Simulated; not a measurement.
# One structure, 4 elements: LiP3, NaP3, RbP3, CsP3

Plane-wave DFT with scalar-relativistic PAW potentials, cutoff 420 eV, Γ-centred meshes chosen by cell and gap, Gaussian smearing with energies taken to zero width. Every cell was relaxed (cell and atoms) in a run of its own, within the symmetry of its start. Functional: PBE.

All members share space group P6_3/mmc and the same sites; only the element on one set of sites changes (Li, Na, Rb, Cs). Members needn't be the stable form of their composition. Energies over the elements, where given, are against the elements' standard states in the same functional (H₂, N₂, O₂ and halogens uncorrected, Hg as a solid). The first member:

Space group P6_3/mmc (No. 194). a = 4.253 Å, b = 4.253 Å, c = 7.840 Å, α = 90.00°, β = 90.00°, γ = 120.00°
```json
{"atom": "Li", "site": "2c", "symmetry": "-6m2", "x": "0.3333", "y": "0.6667", "z": "0.2500"}
{"atom": "P", "site": "2b", "symmetry": "-6m2", "x": "0.0000", "y": "0.0000", "z": "0.2500"}
{"atom": "P", "site": "4f", "symmetry": "3m.", "x": "0.3333", "y": "0.6667", "z": "0.6040"}
```

How do size, gap and binding change down the group?

```tsv
compound	V (Å³/atom)	a (Å)	c (Å)	energy over elements (eV/atom)
LiP3	15.35	4.253	7.840	0.308
NaP3	18.91	4.674	7.996	0.572
RbP3	32.86	5.620	9.609	0.805
CsP3	38.88	5.922	10.239	0.844
```

Over the series the volume grows at each step down the group; all are metallic on the mesh; none is bound against its elements in this structure, and Li comes closest.

Spin-orbit coupling is left out, which matters for the bands of heavy elements.

Timing: 9 timed runs behind this took 2.2 s to 3.2 min of wall time each (median 5.6 s), on one thread of various Arm Neoverse and Intel Xeon processors (where recorded). Launch command of the longest: `dft run input.yaml --threads 1 --pin off --max-ram 2560MiB --backend cpu --events-out ev --progress --plain --runs-dir out`. Some hosts were shared, so the times are rough. The program was a development build.
